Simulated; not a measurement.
These are results of DFT PBE, scalar-relativistic, plane waves, PAW, not measurements. Settings: cutoff 420 eV, Γ-centred meshes spaced at most about 0.3 Å⁻¹, and about 0.25 Å⁻¹ or finer for metals (2π included), Gaussian smearing. Cells run with spin keep no moment; the others have no spin polarisation.

All energies are static (0 K, no zero-point motion).

Compare these two cells of Zr₂Te₃Pd₂, each relaxed at this level.

A.

```
Zr Te Pd
1.0
    -2.71459    2.71459    5.55572
     2.71459   -2.71459    5.55572
     2.71459    2.71459   -5.55572
Zr Te Pd
2 3 2
Direct
  0.13833 0.13833 0.00000
  0.86167 0.86167 0.00000
  0.50000 0.50000 0.00000
  0.75000 0.25000 0.50000
  0.25000 0.75000 0.50000
  0.50000 0.00000 0.50000
  0.00000 0.50000 0.50000
```

B.

```
Zr Te Pd
1.0
     4.23655    0.00000    0.00000
    -2.11827    3.66896    0.00000
     0.00000    0.00000   10.60932
Zr Te Pd
2 3 2
Cartesian
  0.0000 2.4460 1.5673
  2.1183 1.2230 9.0421
  0.0000 2.4460 7.2887
  2.1183 1.2230 3.3206
  0.0000 0.0000 0.0000
  2.1183 1.2230 6.1221
  0.0000 2.4460 4.4872
```

Question: Which would you expect to be lower, and how large is the difference?

Answer: B is lower, by 121 meV/atom. A has space group I4/mmm (No. 139), 23.4 Å³/atom and no gap on its mesh; B has space group P-3m1 (No. 164), 23.6 Å³/atom and no gap. Counting Te atoms around Pd and Zr (those within 1.25 times the shortest such distance or 1.15 times the sum of covalent radii), A has Zr 4, Pd 4 and B has Zr 6, Pd 4. Both come from invented guesses. The lowest form computed isn't among them: it has space group P2_1/m (No. 11), 23.6 Å³/atom and lies 44 meV/atom below the best shown.

These runs have no spin–orbit coupling, which can matter for Te. Cells relaxed within their symmetry can be saddle points. Some candidate types were left out of the draw beforehand, so a known form may be missing.
